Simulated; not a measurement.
Computed with DFT PBE, scalar-relativistic, plane waves, PAW. Settings: cutoff 420 eV, Γ-centred meshes spaced at most about 0.3 Å⁻¹ (2π included), Gaussian smearing. No spin polarisation.

Each guess is relaxed in cell and atoms at zero pressure, on a coarse mesh first where it starts far from rest and then on a converged one. The steps can't lower the symmetry of the start, but it can rise. Energies are static (0 K, no zero-point motion).

Two unrelaxed guesses for YAl₅N₆:

A.

```
Y Al N
1.0
     3.37815    0.00000    0.00000
    -1.68907    2.92556    0.00000
     0.00000    0.00000   16.54948
Y Al N
1 5 6
Cartesian
  0.0000 0.0000 0.0000
  1.6891 0.9752 11.0330
  0.0000 1.9504 13.7912
  1.6891 0.9752 2.7583
  0.0000 1.9504 5.5164
  0.0000 0.0000 8.2747
  0.0000 0.0000 12.4121
  1.6891 0.9752 15.1704
  0.0000 1.9504 1.3791
  0.0000 0.0000 4.1374
  1.6891 0.9752 6.8957
  0.0000 1.9504 9.6538
```

B.

```
Y Al N
1.0
     3.37815    0.00000    0.00000
     0.00000    3.37815    0.00000
     0.00000    0.00000   14.33227
Y Al N
1 5 6
Direct
  0.00000 0.00000 0.00000
  0.00000 0.00000 0.66667
  0.50000 0.50000 0.83333
  0.50000 0.50000 0.16667
  0.00000 0.00000 0.33333
  0.50000 0.50000 0.50000
  0.00000 0.00000 0.83333
  0.50000 0.50000 0.00000
  0.00000 0.00000 0.16667
  0.50000 0.50000 0.33333
  0.00000 0.00000 0.50000
  0.50000 0.50000 0.66667
```

Task: Where do they end, and which end is lower?

Result: A ends lower, by 66 meV/atom. A: P-3m1 at 13.6 Å³/atom → P-3m1 at 9.5 Å³/atom; B: P4/mmm at 13.6 Å³/atom → P4/mmm at 9.9 Å³/atom. Counting N atoms around Al and Y (those within 1.25 times the shortest such distance or 1.15 times the sum of covalent radii; a plus sign parts nearer from farther groups; a slash parts the counts of unlike sites), the end of A has Y 6, Al 6 and the end of B has Y 6, Al 1+5/2+4. End of A. Conventional cell: a = 2.990 Å, c = 14.665 Å. Y is surrounded by 6 N at 2.31 Å, 6 Y at 2.99 Å and 6 Al at 3.16 Å; Al on a site of symmetry 3m has 6 N at 2.08 Å; around N on its first site lie 6 Al at 2.08–2.09 Å; 4 more sites not described. End of B. Conventional cell: a = 3.082 Å, c = 12.461 Å. Y has 4 N at 2.18 Å, 2 N at 2.36 Å, 4 Y at 3.08 Å and 8 Al at 3.19 Å; around Al on a site of symmetry 4mm lie 2 N at 1.94 Å and 4 N at 2.18 Å; around N on a site of symmetry 4mm lie 1 Al at 1.94 Å, 4 Al at 2.18 Å and 1 Y at 2.36 Å; 5 more sites not described.

Ends held by symmetry can be saddle points. Neither end is the lowest form computed: that has Y and Al ordered on wurtzite sites, space group P31m (No. 157) and lies 232 meV/atom below the better end. Some types were kept out of the candidates beforehand, so the set may lack a known form.
